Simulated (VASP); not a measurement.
GaF:

```
CELL_PARAMETERS angstrom
0.00000 2.57696 2.57696
2.57696 0.00000 2.57696
2.57696 2.57696 0.00000
ATOMIC_POSITIONS crystal
Ga 0.25000 0.25000 0.25000
F 0.00000 0.00000 0.00000
```

The cell was built by a generator and needn't be a form met in nature.

| Property | Result |
| --- | --- |
| Program | VASP 6.6.1 |
| Task | relaxation of cell and atoms |
| Functional | PBE |
| Potentials or basis | VASP PAW PBE potentials, release 64 (Ga, F) |
| Cutoff | 580 eV |
| k mesh | 9 × 9 × 9 |
| Occupations | fermi-dirac, width 0.05 eV |
| Spin | no spin polarisation |

At the start: pressure 13.3 GPa; volume 17.11 Å³/atom.

Task: How do energy, volume and symmetry change on relaxing?

Result: Over 4 steps the energy falls by 174.0 meV/atom and the volume is 22.29 Å³/atom (+30.3 %); space group F-43m (No. 216, to 0.05 Å).

Step by step:
```
step  energy change (eV)  largest force (eV/Å)  pressure (GPa)  volume (Å³)
   1              0.0000                0.0000           13.26        34.23
   2             -0.3287                0.0000            2.31        41.73
   3             -0.3441                0.0000           -0.93        45.89
   4             -0.3480                0.0000           -0.03        44.59
```

Final structure:
```cif
data_structure
_symmetry_space_group_name_H-M 'P 1'
_symmetry_Int_Tables_number 1
_cell_length_a 3.9802
_cell_length_b 3.9802
_cell_length_c 3.9802
_cell_angle_alpha 60.000
_cell_angle_beta 60.000
_cell_angle_gamma 60.000
_cell_volume 44.59
loop_
_atom_site_label
_atom_site_type_symbol
_atom_site_fract_x
_atom_site_fract_y
_atom_site_fract_z
_atom_site_occupancy
Ga1 Ga 0.25000 0.25000 0.25000 1
F1 F 0.00000 0.00000 0.00000 1
```

Caveat: the volume moved by over 15 % at a fixed basis, so the end points are rough.

Cost: the PBE cell relaxation behind this (2 atoms in its input) took 22 s of wall time on one MPI rank of Intel Xeon 6975P-C (Granite Rapids). The command was `mpirun -np 1 vasp_std > vasp.out`. The host was shared with other jobs.
